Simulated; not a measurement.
Theory: DFT PBE, scalar-relativistic, plane waves, PAW. Cutoff 420 eV, Γ-centred meshes of about 0.25 Å⁻¹ or finer for metals and 0.3 Å⁻¹ for insulators (2π included), Gaussian smearing. No spin polarisation.

This relaxed Na4ICl3 cell comes from a structure search over trial cells.

```
CELL_PARAMETERS angstrom
4.19614 -5.92211 0.00000
4.19614 5.92211 0.00000
0.00000 0.00000 4.19925
ATOMIC_POSITIONS crystal
Na 0.24005 0.75995 0.00000
Na 0.75995 0.24005 0.00000
Na 0.77070 0.77070 0.50000
Na 0.22930 0.22930 0.50000
I 0.50000 0.50000 0.00000
Cl 0.50000 0.00000 0.50000
Cl 0.00000 0.50000 0.50000
Cl 0.00000 0.00000 0.00000
```

**Question.** Is it a true minimum?

**Answer.** As far as tested, yes. The phonons on a 1×1×2 q mesh of the computed 8-atom cell show no imaginary mode. After random moves of the atoms it relaxes back. The optical modes at Γ run from 58 to 212 cm⁻¹ without the long-range field that lifts LO modes in polar insulators. Around Na on a site of symmetry m2m lie 5 Cl at 2.84–2.97 Å and 1 I at 3.08 Å; around Na on a site of symmetry 2mm lie 4 Cl at 2.85–2.97 Å and 2 I at 3.09 Å; I is surrounded by 6 Na at 3.08–3.09 Å; Cl on a site of symmetry 2/m has 6 Na at 2.97 Å; 1 more site not described.

Spin–orbit coupling, which can matter for I, is left out.

Wall time of the runs, where recorded: PBE cell relaxation (8 atoms), 2.4 min on one thread; PBE phonon run, 26 min on 3 threads. They ran on AMD EPYC (Zen 3). This isn't a like-for-like benchmark. The hosts were shared, so the times are rough. The program was a development build.
